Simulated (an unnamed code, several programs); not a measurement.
An ordered 4-atom cell of Rb2IBr on the rocksalt lattice (R-3m), relaxed with r2SCAN in the unnamed code (plane waves, PAW): space group R-3m (No. 166), trigonal; conventional cell a = 5.054 Å, c = 24.856 Å, 45.81 Å³ an atom. Around Br lie 6 Rb at 3.50 Å; around I lie 6 Rb at 3.66 Å; around Rb lie 3 Br at 3.50 Å and 3 I at 3.66 Å. The cell was then scaled with its shape and fractional coordinates held, which makes it stiffer than a relaxed compression. Computed, not measured; no magnetism was allowed, and whether the structure is a known phase isn't checked.

```csv
V (Å³/atom),E (meV/atom)
43.063,7.68
44.437,1.90
45.812,0.00
48.560,5.35
```

Problem. Pass a cubic E = c₀ + c₁u + c₂u² + c₃u³, with u = V − 45.468 Å³, through these points.

Solution. c₀ = 0.15, c₁ = -0.728, c₂ = 0.904, c₃ = -0.0401 (meV and Å³).

Problem. Where is the minimum, and what bulk modulus follows?

Solution. dE/du = 0 at u = +0.414, so V₀ = 45.88 Å³. B = V₀ d²E/dV² = 45.88 × (2c₂ + 6c₃u) = 45.88 × 1.708 = 78 meV/Å³, and 1 meV/Å³ is 0.16022 GPa: 13 GPa. A third-order Birch-Murnaghan fit to all five points gives 45.89 Å³ and 12 GPa.

Problem. Predict the energy and the pressure at the withheld volume, 47.186 Å³.

Solution. With u = +1.718: E ≈ 1.36 meV and P = −dE/dV ≈ -0.32 GPa. The run gives 1.33 meV and, from its stress, -0.32 GPa.

Time and hardware: 5 of the runs behind this (r2SCAN single point; inputs of 4 atoms) needed 9.5 to 11 s of wall time each (median 10 s), on 2 threads of Arm Neoverse V1. Launch command: `dft run input.yaml --threads 2 --pin off --max-ram 2764MiB --backend cpu --events-out ev --progress --plain --runs-dir out`. The hosts were shared, and the unnamed code was a development build.
